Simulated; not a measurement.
Theory: DFT PBE, scalar-relativistic, plane waves, PAW. Settings: cutoff 420 eV, Γ-centred meshes spaced at most about 0.3 Å⁻¹, and about 0.25 Å⁻¹ or finer for metals (2π included), Gaussian smearing. No spin polarisation.

These are static total energies at zero pressure.

Compare these two cells of Ca₂SiN₂, each relaxed at this level.

A. Space group P4/mbm (No. 127), tetragonal, a = 6.212 Å, c = 3.461 Å. Around Ca lie 2 N at 2.32 Å, 1 Ca at 2.58 Å, 4 N at 2.66 Å and 4 Si at 2.94 Å; Si has 4 N at 2.29 Å and 8 Ca at 2.94 Å; around N lie 2 Si at 2.29 Å, 2 Ca at 2.32 Å and 4 Ca at 2.66 Å.

B. Space group P4/mmm (No. 123), tetragonal, a = 4.781 Å, c = 5.126 Å. Ca is surrounded by 4 N at 2.49 Å; Si is surrounded by 2 N at 1.87 Å; N has 1 N at 1.39 Å, 1 Si at 1.87 Å and 4 Ca at 2.49 Å.

**Question.** Which form is favoured at zero pressure, and by what margin per atom?

**Answer.** A is lower, by 0.32 eV/atom. A has space group P4/mbm (No. 127), 13.4 Å³/atom and no gap on its mesh; B has space group P4/mmm (No. 123), 23.4 Å³/atom and no gap. Counting N atoms around Ca and Si (those within 1.25 times the shortest such distance or 1.15 times the sum of covalent radii, 1.27 where that leaves under three; a plus sign parts nearer from farther groups; the shortest distance is added where it exceeds 1.18 times the sum of covalent radii), A has Ca 2+4, Si 4 from 2.3 Å and B has Ca 4, Si 2. B holds N–N pairs (shortest 1.39 Å); in A the shortest N–N distance is 3.12 Å. The denser one is the lower, and pressure would at first widen the difference. Both come from invented guesses. The lowest form computed isn't among them: it has space group R-3m (No. 166), 14.2 Å³/atom and lies 82 meV/atom below the best shown.

A magnetic state wasn't ruled out in cells without spin, among them P4/mbm, P4/mmm. Cells relaxed within their symmetry can be saddle points. Some candidate types were left out of the draw beforehand, so a known form may be missing.
